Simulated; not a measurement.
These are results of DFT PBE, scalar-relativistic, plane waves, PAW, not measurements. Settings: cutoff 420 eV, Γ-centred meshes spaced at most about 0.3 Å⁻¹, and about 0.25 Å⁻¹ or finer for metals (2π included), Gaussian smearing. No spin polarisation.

Each guess is relaxed in cell and atoms at zero pressure, on a coarse mesh first where it starts far from rest and then on a converged one. The steps can't lower the symmetry of the start, but it can rise. Energies are static (0 K, no zero-point motion).

Two unrelaxed guesses for LuTa₂:

A.

```xyz
6
Lattice="0.0000 3.8775 3.8775 3.8775 0.0000 3.8775 3.8775 3.8775 0.0000" Properties=species:S:1:pos:R:3 pbc="T T T"
Lu    0.0000    0.0000    0.0000
Lu    1.9387    1.9387    1.9387
Ta    4.8469    4.8469    4.8469
Ta    4.8469    2.9081    2.9081
Ta    2.9081    4.8469    2.9081
Ta    2.9081    2.9081    4.8469
```

B.

```xyz
6
Lattice="3.7553 0.0000 0.0000 0.0000 3.7553 0.0000 0.0000 0.0000 7.6054" Properties=species:S:1:pos:R:3 pbc="T T T"
Lu    0.0000    1.8777    5.5404
Lu    1.8777    0.0000    2.0649
Ta    0.0000    0.0000    0.0000
Ta    1.8777    1.8777    0.0000
Ta    0.0000    1.8777    2.8211
Ta    1.8777    0.0000    4.7843
```

Question: Which guess leads to the lower structure, and by how much?

Answer: A ends lower, by 0.42 eV/atom. A: Fd-3m at 19.4 Å³/atom → Fd-3m (cubic Laves (C15) type) at 21.8 Å³/atom; B: P4/nmm at 17.9 Å³/atom → P4/nmm at 23.5 Å³/atom. Counting all near atoms (those within 1.25 times the shortest distance at each site; a plus sign parts nearer from farther groups; a slash parts the counts of unlike sites), the end of A has Lu 16, Ta 6+6 and the end of B has Lu 9+4, Ta 4+4/9. End of A. Conventional cell: a = 8.053 Å. Lu has 12 Ta at 3.34 Å and 4 Lu at 3.49 Å; around Ta lie 6 Ta at 2.85 Å and 6 Lu at 3.34 Å. End of B. Conventional cell: a = 3.709 Å, c = 10.246 Å. Lu has 9 Ta at 3.05–3.28 Å and 4 Lu at 3.71 Å; around Ta on a site of symmetry -4m2 lie 4 Ta at 2.62 Å, 4 Lu at 3.20 Å and 4 Ta at 3.71 Å; Ta on a site of symmetry 4mm is surrounded by 4 Ta at 2.84 Å, 1 Lu at 3.05 Å, 4 Lu at 3.28 Å and 4 Ta at 3.71 Å.

Ends held by symmetry can be saddle points. Even the lowest of the cells shown lies +0.24 eV/atom against the elements. These runs have no spin–orbit coupling, which can matter for Ta. Some structure types and database cells were kept out of the candidates from the start, so a known form may be missing.
